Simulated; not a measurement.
A simulated pattern of a form of Al3Cu2. Kinematic powder pattern with Cu Kα radiation (1.5418 Å), neutral-atom form factors and the Lorentz–polarisation factor, no thermal motion; peaks from 8° to 90° over 1 % of the strongest.

```tsv
2θ (°)	d (Å)	I (%)
17.60	5.038	31
24.82	3.587	41
30.59	2.922	41
35.64	2.519	2.5
43.70	2.071	88
43.92	2.062	100
47.46	1.916	14
50.91	1.794	5.5
54.28	1.690	7.4
54.65	1.679	1.0
57.61	1.600	3.4
60.91	1.521	6.3
63.69	1.461	31
69.30	1.356	4.0
72.14	1.309	5.7
72.45	1.304	2.2
75.47	1.260	1.2
77.93	1.226	2.9
80.28	1.196	13
80.43	1.194	30
80.88	1.188	12
82.99	1.163	2.3
```

The cell is a computed one, relaxed with DFT PBE, scalar-relativistic, plane waves, PAW, from a structure search; it needn't be the ground state.

Task: Which cell and structure give it?

Result: Space group P-3m1 (No. 164), trigonal, a = 4.142 Å, c = 5.038 Å. Al on a site of symmetry -3m is surrounded by 6 Cu at 2.52 Å and 6 Al at 2.98 Å; Al on a site of symmetry 3m has 5 Cu at 2.46–2.58 Å and 6 Al at 2.82–2.98 Å; around Cu lie 8 Al at 2.46–2.58 Å and 3 Cu at 2.88 Å.

```cif
data_structure
_symmetry_space_group_name_H-M 'P-3m1'
_symmetry_Int_Tables_number 164
_cell_length_a 4.1425
_cell_length_b 4.1425
_cell_length_c 5.0383
_cell_angle_alpha 90.000
_cell_angle_beta 90.000
_cell_angle_gamma 120.000
_cell_volume 74.87
loop_
_atom_site_label
_atom_site_type_symbol
_atom_site_symmetry_multiplicity
_atom_site_Wyckoff_symbol
_atom_site_fract_x
_atom_site_fract_y
_atom_site_fract_z
_atom_site_occupancy
Al1 Al 1 a 0.00000 0.00000 0.00000 1
Al2 Al 2 d 0.33333 0.66667 0.64856 1
Cu1 Cu 2 d 0.33333 0.66667 0.15970 1
```

This is the computed cell; others can give like lines.

Run time: one of the runs behind this, the PBE cell relaxation (5 atoms in its input), took 50 s of wall time on one thread of AMD EPYC 7R43 (Zen 3), with a peak memory of 0.52 GiB. Command: `dft run input.yaml --threads 1 --pin off --max-ram 2560MiB --backend cpu --events-out ev --progress --plain --runs-dir out`. The host was shared, and the program was a development build.
